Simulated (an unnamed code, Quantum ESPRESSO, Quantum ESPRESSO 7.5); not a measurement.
**Work function of Sr(100), 5 layers, one monolayer of Mg on top sites**

How much energy does it take to lift an electron out of Sr(100), 5 layers, one monolayer of Mg on top sites, and how far do the settings matter?

Main program and level: Quantum ESPRESSO 7.5; plane-wave DFT, PBE, GBRV ultrasoft pseudopotentials (geometry and cross-check by the unnamed code with PAW datasets; geometry under PBE).

Report form: the programs' logs are mostly left out.

**1. The structure**

The cell holds 6 atoms: 5 Sr and 1 Mg. Its edges and angles: a = 4.299 Å, b = 4.299 Å, c = 31.160 Å, α = 90.0°, β = 90.0°, γ = 90.0°. It derives from Sr. Vacuum lies along c.

**2. Geometry from the unnamed code**

A relaxation in the unnamed code fixes the structure of this slab for the runs on it.

Input file input.yaml:

```yaml
crystal:
  lattice:
    - [4.2992092296, 0.0, 0.0]
    - [0.0, 4.2992092296, 0.0]
    - [0.0, 0.0, 31.16]
  atoms:
    - { symbol: Sr, position: [0.0, 0.0, 0.2663671374] }
    - { symbol: Sr, position: [0.5, 0.5, 0.363928113] }
    - { symbol: Sr, position: [0.0, 0.0, 0.4614890886] }
    - { symbol: Sr, position: [0.5, 0.5, 0.5590500642] }
    - { symbol: Sr, position: [0.0, 0.0, 0.6566110398] }
    - { symbol: Mg, position: [0.0, 0.0, 0.7644415918] }
kpoints:
  mp_grid: { grid: [6, 6, 1] }
hamiltonian:
  xc: pbe
scf:
  occupations: { method: fermi_dirac, width: 0.1 }
  convergence: { dr2_threshold: 1.0e-08 }
efield:
  axis: 3
  dipole_correction: true
  ramp_position: 0.97
  ramp_width: 0.04
relax:
  f_tol: 0.01
  constraints: [{ sites: [0, 1, 2] }]
output:
  write_potential: true
  write_density: true
  volumetric_format: npy
```

The run is started by

```sh
> dft run input.yaml --threads 4 --pin off --max-ram 8192MiB --backend cpu --events-out ev --progress --plain --runs-dir out
```

Run time: 16 s. Hardware: 4 threads of Arm Neoverse V2, shared host; peak memory 0.9 GiB.

Relaxation path:

```tsv
step	energy less that of the first step (eV)	largest force component (eV/Å)
1	0.0000	0.2600
2	-0.0101	0.1921
3	-0.0247	0.0175
4	-0.0248	0.0032
```

Forces are held to the 8 operations that the run works with; a distortion that breaks them can't arise in this run.

The atoms that moved most (Å):

```tsv
atom	dx	dy	dz	length
Mg6	0.000	0.000	0.143	0.143
Sr5	0.000	0.000	-0.068	0.068
Sr4	0.000	0.000	-0.039	0.039
```

The relaxation lowers the energy by 4 meV an atom. Held were the atoms numbered 1, 2 and 3; the forces quoted are those on the free ones.

This step gave:

```
free energy                     : -19643.2240 eV
energy at zero smearing         : -19643.1017 eV
smearing term TS                : 0.2447 eV
Fermi energy                    : 1.370 eV
symmetry operations             : 8
work function of the upper face : 3.116 eV
work function of the lower face : 2.539 eV
dipole along the normal         : -0.05899 e·Å
```

**3. Self-consistent run**

A dipole correction (tefield, dipfield, eamp = 0) lets each face keep its own vacuum level; its ramp sits in the vacuum at emaxpos, and symmetry is switched off.

Level of this step: plane-wave DFT, PBE, GBRV ultrasoft pseudopotentials (Quantum ESPRESSO 7.5).

Input file scf.in:

```
&control
  prefix = 'scf'
  outdir = './out'
  pseudo_dir = './pseudo'
  calculation = 'scf'
  tprnfor = .true.
  tefield = .true.
  dipfield = .true.
/
&system
  ibrav = 0
  nat = 6
  ntyp = 2
  ecutwfc = 40
  ecutrho = 200
  occupations = 'smearing'
  smearing = 'mv'
  degauss = 0.02
  edir = 3
  emaxpos = 0.97
  eopreg = 0.04
  eamp = 0.0
/
&electrons
  conv_thr = 1e-07
  mixing_beta = 0.4
  electron_maxstep = 120
  mixing_mode = 'local-TF'
/
ATOMIC_SPECIES
  Sr  87.6200  sr_pbe_v1.uspp.F.UPF
  Mg  24.3050  mg_pbe_v1.4.uspp.F.UPF
CELL_PARAMETERS angstrom
  4.29920922960000 0.00000000000000 0.00000000000000
  0.00000000000000 4.29920922960000 0.00000000000000
  0.00000000000000 0.00000000000000 31.16000000000000
ATOMIC_POSITIONS crystal
  Sr  0.000000000000 0.000000000000 0.266367137400
  Sr  0.500000000000 0.500000000000 0.363928113000
  Sr  0.000000000000 0.000000000000 0.461489088600
  Sr  0.500000000000 0.500000000000 0.557797253853
  Sr  0.000000000000 0.000000000000 0.654429643864
  Mg  0.000000000000 0.000000000000 0.769028427358
K_POINTS automatic
  6 6 1 0 0 0
```

The run is started by

```sh
> OMP_NUM_THREADS=1 mpirun -n 4 pw.x -nk 2 -in scf.in > scf.out
```

Hardware: 4 MPI ranks.

This step gave:

```
free energy             : -6475.2182 eV
Fermi energy            : 1.410 eV
dipole along the normal : -0.06229 e·Å
```

The run needed 47 iterations to bring the estimated error under 1e-07 Ry; the largest force on any atom, held or free, is 0.08 eV/Å.

**4. Electrostatic potential**

The vacuum level is read from the electrostatic potential (plot_num = 11), averaged over planes.

Input file pot.in:

```
&inputpp
  prefix = 'scf'
  outdir = './out'
  filplot = 'pot.dat'
  plot_num = 11
/
```

The run is started by

```sh
> OMP_NUM_THREADS=1 mpirun -n 4 pp.x -in pot.in > pot.out
```

This step gave:

```
work function of the upper face                                       : 3.119 eV
slope of the potential above                                          : 9.39e-4 eV/Å
upper vacuum line continued to the top atoms, over the Fermi level    : 3.114 eV
work function of the lower face                                       : 2.508 eV
slope of the potential below                                          : -0.001987 eV/Å
lower vacuum line continued to the bottom atoms, over the Fermi level : 2.497 eV
```

The potential energy, planar mean oscillates, so the rows of the table below give means over windows of 3.06 Å about each position, cut where the curve ends. Its maxima inside the range that stand out by 2 % of the span (Å: eV): 9.8: 0.781, 12.8: 0.705, 15.9: 0.652, 18.9: 0.779, 22.5: 2.52, 30.0: 3.12. Its minima: 8.3: -12.6, 11.3: -12.2, 14.4: -12.2, 17.4: -12.1, 20.4: -12.5, 24.0: -3.97.

Electrostatic potential energy of an electron, with the sawtooth; zero at the Fermi level. Potential energy, planar mean against z; means over each step:

```tsv
z (Å)	potential energy, planar mean (eV)
1.53	2.52
4.59	2.42
7.65	-3.87
10.71	-3.96
13.77	-4.00
16.83	-3.98
19.89	-4.08
22.95	0.120
26.01	2.40
29.07	3.11
```

Electrostatic potential energy in the ca plane at fractional y = 0.000, with atoms of Sr and Mg within 0.2 Å of it. With pseudopotentials it is smooth inside the atoms' cores, unlike the true potential.

Ten even steps from '0' (-86 eV) to '9' (3 eV), each cell a mean:
```
00168999999999861003899998424799999999999999
44689999999999986347899998777899999999999999
88899999999999998888999999999999999999999999
99999999999999999999999999999999999999999999
99999999999999999999999999999999999999999999
99999999999999999999999999999999999999999999
99999999999999999999999999999999999999999999
88999999999999999889999999999999999999999999
66789999999999987668999999888999999999999999
11379999999999873015899998645899999999999999
00068999999999850002799997302799999999999999
```
Columns run along c (16.0 Å, from fractional 0.45 to 0.97 of the cell; values clipped at the 3rd and 97th percentile), rows up along a (4.3 Å). Atoms in or near the plane, at fractional coordinates: Sr at (0.46, 0.00), Sr at (0.65, 0.00), Mg at (0.77, 0.00).

The vacuum is flat to 2.0 meV/Å, so its level is well defined. Inside the slab the curve depends on the local part of the pseudopotentials; only the vacuum level has a meaning of its own.

**5. Planar and running averages**

average.x takes the planar mean and smooths it over a window of one repeat.

Input file avg.in:

```
1
pot.dat
1.0
410
3
5.7447674189
```

The run is started by

```sh
> OMP_NUM_THREADS=1 average.x < avg.in > avg.out
```

Read from the output:

| Quantity | Value |
| --- | --- |
| average.x's running mean inside the slab, on the run's own zero | -2.600 eV |
| mean potential by an exact Fourier window inside the slab, on the run's own zero | -2.600 eV |

The potential energy (planar mean) oscillates, so the rows of the table below give means over windows of 3.04 Å about each position, cut where the curve ends. Its maxima inside the range that stand out by 2 % of the span (Å: eV): 9.8: 0.780, 12.8: 0.713, 15.9: 0.659, 18.8: 0.786, 22.5: 2.52, 30.2: 3.12. Its minima: 8.3: -12.6, 11.3: -12.2, 14.4: -12.3, 17.4: -12.2, 20.4: -12.5, 23.9: -3.97.

Electrostatic potential energy of an electron, with the sawtooth; zero at the Fermi level; window 3.0400 Å. Table of potential energy by z; means over each step:

```tsv
z (Å)	planar mean (eV)	running mean (eV)
1.52	2.52	2.56
4.56	2.42	2.30
7.60	-3.84	-2.79
10.64	-3.98	-4.01
13.68	-4.02	-4.03
16.72	-4.01	-4.05
19.76	-4.10	-3.99
22.80	0.174	-0.442
25.84	2.15	1.80
28.88	3.12	3.07
```

Where the running mean is not flat inside, average.x's window, rounded to the grid, doesn't match the spacings there.

**6. Valence density**

plot_num = 0 writes the valence density.

Input file rho.in:

```
&inputpp
  prefix = 'scf'
  outdir = './out'
  filplot = 'rho.dat'
  plot_num = 0
/
```

The run is started by

```sh
> OMP_NUM_THREADS=1 mpirun -n 4 pp.x -in rho.in > rho.out
```

Read from the output:

* electrons by integration: 60.00 e

The valence density, planar mean oscillates, so the rows of the table below give means over windows of 1 Å about each position, cut where the curve ends. Its maxima inside the range that stand out by 2 % of the span (Å: e/Å³): 8.5: 0.341, 11.1: 0.340, 14.7: 0.340, 17.7: 0.340, 20.2: 0.338, 24.0: 0.805. Its minima: 9.8: 0.0463, 12.8: 0.0447, 15.9: 0.0461, 18.9: 0.0476, 22.0: 0.0258.

Mean over planes. The valence density, planar mean by z; means over each step:

```tsv
z (Å)	valence density, planar mean (e/Å³)
3	3.7e-5
4	2.4e-4
5	0.00140
6	0.00676
7	0.0405
8	0.287
9	0.189
10	0.0598
11	0.281
12	0.200
13	0.0561
14	0.271
15	0.211
16	0.0577
17	0.271
18	0.212
19	0.0584
20	0.268
21	0.205
22	0.0297
23	0.0504
24	0.450
25	0.0329
26	0.00594
27	7.9e-4
28	9.0e-5
29	9.6e-6
```

Valence density in the ca plane at fractional y = 0.000, with atoms of Sr and Mg within 0.2 Å of it. It is the smooth field of the valence electrons, not physical close to the nuclei.

Ten steps, logarithmic in the rise over the least value, from '0' (-1 e/Å³) to '9' (35 e/Å³), each cell a mean:
```
44543222222222345444332333686332222222222222
44433222222222334443322233343322222222222222
33332222222222233333222222333222222222222222
33222222222222222322222222222222222222222222
22222222222222222222222222222222222222222222
22222222222222222222222222222222222222222222
22222222222222222222222222222222222222222222
33322222222222233333222222222222222222222222
44333222222222333443322223333322222222222222
55433222222222334554332233465322222222222222
31543222222222345044332333798332222222222222
```
Columns run along c (16.0 Å, from fractional 0.45 to 0.97 of the cell), rows up along a (4.3 Å). Atoms in or near the plane, at fractional coordinates: Sr at (0.46, 0.00), Sr at (0.65, 0.00), Mg at (0.77, 0.00).

The density integrates to 60.000 electrons, as the 60 of the input ask.

**7. Projections on atomic orbitals**

Projections on atomic orbitals tell which layers and orbitals hold the states near the zero of energy.

Input file pdos.in:

```
&projwfc
  prefix = 'scf'
  outdir = './out'
  filpdos = 'pdos'
  Emin = -6.59
  Emax = 5.41
  DeltaE = 0.1
  ngauss = 0
  degauss = 0.01
/
```

The run is started by

```sh
> OMP_NUM_THREADS=1 mpirun -n 4 projwfc.x -in pdos.in > pdos.out
```

Numbers from this step:

| Item | Value |
| --- | --- |
| spilling of the projection | 0.0025 |

Projected DOS an atom over height of the atomic layer and energy from the Fermi level. Columns are the atomic layers from the bottom up.

Values in states/eV, 22 rows by 6 columns, each cell a mean:
```
2.67 2.07 1.92 1.96 2.35 0.17
1.35 1.30 1.42 1.24 1.43 0.09
0.90 0.87 0.88 1.10 1.23 0.22
0.86 0.87 0.80 0.81 0.64 0.21
0.93 0.99 0.99 0.90 0.83 0.47
0.47 0.44 0.40 0.47 0.66 0.64
0.52 0.54 0.49 0.45 0.59 0.61
0.33 0.38 0.39 0.41 0.70 0.74
0.24 0.26 0.22 0.21 0.34 0.40
0.13 0.22 0.23 0.21 0.32 0.28
0.02 0.04 0.05 0.05 0.04 0.02
0.00 0.00 0.00 0.00 0.00 0.00
0.00 0.00 0.00 0.00 0.00 0.00
0.00 0.00 0.00 0.00 0.00 0.00
0.00 0.00 0.00 0.00 0.00 0.00
0.00 0.00 0.00 0.00 0.00 0.00
0.00 0.00 0.00 0.00 0.00 0.00
0.00 0.00 0.00 0.00 0.00 0.00
0.00 0.00 0.00 0.00 0.00 0.00
0.00 0.00 0.00 0.00 0.00 0.00
0.00 0.00 0.00 0.00 0.00 0.00
0.00 0.00 0.00 0.00 0.00 0.00
```
Columns: height of the atomic layer (Å) from 8.3 to 24.0 (not evenly spaced); rows upwards: energy from the Fermi level (eV) from -8.00 to 0.500.

The atomic orbitals miss 0.2 % of the occupied states; for empty states the projections can miss much more.

**8. Ground state: open boundaries by the effective screening medium**

The effective screening medium with bc1 puts vacuum on both sides and removes the images along the normal. The slab must sit about z = 0, symmetry is kept, and the .esm1 file holds the planar potential.

Input file esm.in:

```
&control
  prefix = 'esm'
  outdir = './out'
  pseudo_dir = './pseudo'
  calculation = 'scf'
  tprnfor = .true.
/
&system
  ibrav = 0
  nat = 6
  ntyp = 2
  ecutwfc = 40
  ecutrho = 200
  occupations = 'smearing'
  smearing = 'mv'
  degauss = 0.02
  assume_isolated = 'esm'
  esm_bc = 'bc1'
/
&electrons
  conv_thr = 1e-07
  mixing_beta = 0.4
  electron_maxstep = 120
  mixing_mode = 'local-TF'
/
ATOMIC_SPECIES
  Sr  87.6200  sr_pbe_v1.uspp.F.UPF
  Mg  24.3050  mg_pbe_v1.4.uspp.F.UPF
CELL_PARAMETERS angstrom
  4.29920922960000 0.00000000000000 0.00000000000000
  0.00000000000000 4.29920922960000 0.00000000000000
  0.00000000000000 0.00000000000000 31.16000000000000
ATOMIC_POSITIONS crystal
  Sr  0.000000000000 0.000000000000 -0.251330644979
  Sr  0.500000000000 0.500000000000 -0.153769669379
  Sr  0.000000000000 0.000000000000 -0.056208693779
  Sr  0.500000000000 0.500000000000 0.040099471474
  Sr  0.000000000000 0.000000000000 0.136731861485
  Mg  0.000000000000 0.000000000000 0.251330644979
K_POINTS automatic
  6 6 1 0 0 0
```

The run is started by

```sh
> OMP_NUM_THREADS=1 mpirun -n 4 pw.x -nk 2 -in esm.in > esm.out
```

This step gave:

```
Fermi energy                                                   : -2.814 eV
vacuum line at the lower end of the cell, over the Fermi level : 2.508 eV
vacuum line at the upper end of the cell, over the Fermi level : 3.120 eV
```

The potential energy, planar mean oscillates, so the rows of the table below give means over windows of 3.06 Å about each position, cut where the curve ends. Its maxima inside the range that stand out by 2 % of the span (Å: eV): -6.3: 0.769, -3.2: 0.705, -0.2: 0.657, 2.8: 0.786, 6.3: 2.52. Its minima: -7.8: -12.6, -4.8: -12.1, -1.7: -12.3, 1.3: -12.2, 4.3: -12.5, 7.8: -3.99.

Electrostatic potential energy of an electron; zero at the Fermi level. Potential energy, planar mean against z; means over each step:

```tsv
z (Å)	potential energy, planar mean (eV)
-14.05	2.51
-10.99	2.27
-7.93	-4.17
-4.87	-3.94
-1.81	-4.00
1.25	-3.93
4.31	-3.98
7.37	0.0364
10.43	2.87
13.49	3.12
```

The vacuum levels are read from the outermost 0.7 Å of the cell on either side.

The run needed 97 iterations to bring the estimated error under 1e-07 Ry; the largest force on any atom, held or free, is 0.08 eV/Å.

The upper level is 3.120 eV against 3.119 eV from the periodic run.

**9. Ground state: PBE, SG15 norm-conserving**

Next, another level on the same atoms.

Level of this step: plane-wave DFT, PBE, SG15 norm-conserving pseudopotentials (Quantum ESPRESSO 7.5).

sg15-pbe.in is the input of step 8 with these lines changed:

```diff
@@ -1,3 +1,3 @@
 &control
-  prefix = 'esm'
+  prefix = 'sg15-pbe'
   outdir = './out'
@@ -11,4 +11,4 @@
   ntyp = 2
-  ecutwfc = 40
-  ecutrho = 200
+  ecutwfc = 60
+  ecutrho = 240
   occupations = 'smearing'
@@ -26,4 +26,4 @@
 ATOMIC_SPECIES
-  Sr  87.6200  sr_pbe_v1.uspp.F.UPF
-  Mg  24.3050  mg_pbe_v1.4.uspp.F.UPF
+  Sr  87.6200  Sr_ONCV_PBE-1.2.upf
+  Mg  24.3050  Mg_ONCV_PBE-1.2.upf
 CELL_PARAMETERS angstrom
```

The run is started by

```sh
> OMP_NUM_THREADS=1 mpirun -n 4 pw.x -nk 2 -in sg15-pbe.in > sg15-pbe.out
```

Hardware: 4 MPI ranks.

The run ended without convergence. The estimated SCF accuracy went from 59.6 Ry in the first cycle kept to 1.1e-07 Ry at best and 1.1e-07 Ry in the last.

More iterations help only where the error still falls; otherwise the mixing, the start or the set-up has to change.

**10. Self-consistent run: vdW-DF-cx, GBRV ultrasoft**

Level of this step: plane-wave DFT, vdW-DF-cx, GBRV ultrasoft pseudopotentials made under PBE (Quantum ESPRESSO 7.5). input_dft overrides the functional of the files.

gbrv-vdw-df-cx.in is the input of step 9 with these lines changed:

```diff
@@ -1,3 +1,3 @@
 &control
-  prefix = 'sg15-pbe'
+  prefix = 'gbrv-vdw-df-cx'
   outdir = './out'
@@ -11,4 +11,5 @@
   ntyp = 2
-  ecutwfc = 60
-  ecutrho = 240
+  ecutwfc = 40
+  ecutrho = 200
+  input_dft = 'vdw-df-cx'
   occupations = 'smearing'
@@ -26,4 +27,4 @@
 ATOMIC_SPECIES
-  Sr  87.6200  Sr_ONCV_PBE-1.2.upf
-  Mg  24.3050  Mg_ONCV_PBE-1.2.upf
+  Sr  87.6200  sr_pbe_v1.uspp.F.UPF
+  Mg  24.3050  mg_pbe_v1.4.uspp.F.UPF
 CELL_PARAMETERS angstrom
```

The run is started by

```sh
> OMP_NUM_THREADS=1 mpirun -n 4 pw.x -nk 2 -in gbrv-vdw-df-cx.in > gbrv-vdw-df-cx.out
```

Read from the output:

```
free energy                                                    : -6469.5000 eV
Fermi energy                                                   : -2.871 eV
vacuum line at the lower end of the cell, over the Fermi level : 2.603 eV
vacuum line at the upper end of the cell, over the Fermi level : 3.139 eV
```

(Continued in part 2 of 2.)

[Logs are printed without paths, hosts, clocks, repeated set-up lines and the standing remarks that a program may print on its own settings, such as how far it seeks lower states.]

[Hosts, paths, dates, database ids (printed as entryN), source tags and the programs' standing remarks are cut or masked in the printed files.]

[Maps of the electrostatic potential energy from the unnamed code leave out the sawtooth potential of an applied field or a dipole correction, so their vacuum need not be flat; planar profiles and work functions include it.]
